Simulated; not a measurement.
# BiPd (zincblende): a single-point run

Aim: a sound single-point run of BiPd (zincblende). The structure is shown as the input types it.

Method: DFT r2SCAN, scalar-relativistic, plane waves, PAW.

6 further runs of the same task are left out: 2 that didn't finish, 4 set aside as unsound or not needed. Runs told in other sessions of the task aren't counted.

## (1) The system as given

The structure is cubic, space group F-43m (No. 216). Conventional cell: a = 4.305 Å, b = 4.305 Å, c = 4.305 Å, α = 90.00°, β = 90.00°, γ = 90.00°. Pd (site symmetry -43m) is surrounded by 4 Bi at 1.86 Å. Bi (site symmetry -43m) is surrounded by 4 Pd at 1.86 Å.

Structure file:

```xyz
2
Lattice="0.0000 2.1526 2.1526 2.1526 0.0000 2.1526 2.1526 2.1526 0.0000" Properties=species:S:1:pos:R:3 pbc="T T T"
Pd    0.0000    0.0000    0.0000
Bi    1.0763    1.0763    1.0763
```

## (2) Input and run

File input.yaml:

```yaml
crystal:
  lattice:
    - [0.0, 2.1525662, 2.1525662]
    - [2.1525662, 0.0, 2.1525662]
    - [2.1525662, 2.1525662, 0.0]
  atoms:
    - { symbol: Pd, position: [0.0, 0.0, 0.0] }
    - { symbol: Bi, position: [0.25, 0.25, 0.25] }
basis:
  ecutwfc: 500
  ecutrho_ratio: 4
kpoints:
  mp_grid: { grid: [10, 10, 10] }
hamiltonian:
  xc: r2scan
scf:
  occupations: { method: gaussian, width: 0.05 }
  max_iter: 100
output:
  forces: true
  stress: true
```

On the command line:

```console
dft run input.yaml --threads 2 --pin off --max-ram 2662MiB --backend cpu --events-out ev --progress --plain --runs-dir out
```

**Question.** How will this run end, and is anything wrong with its input?

This run ends as converged. It gives a pressure of 957 GPa, which is large; a structure far from rest gives such values too, whatever the setting.

The structure is squeezed far below its natural size. The shortest distance in the input is 1.86 Å, between atoms 1 (Pd) and 2 (Bi).

Fix: restore the intended size.

Of two timed runs behind this (inputs of 2 atoms), the shorter took 2.2 s of wall time and the longer 5.5 s, on 2 threads of Arm Neoverse V2. For example: r2SCAN single point, 5.5 s. The hosts were shared, so the times are rough. The program was a development build.
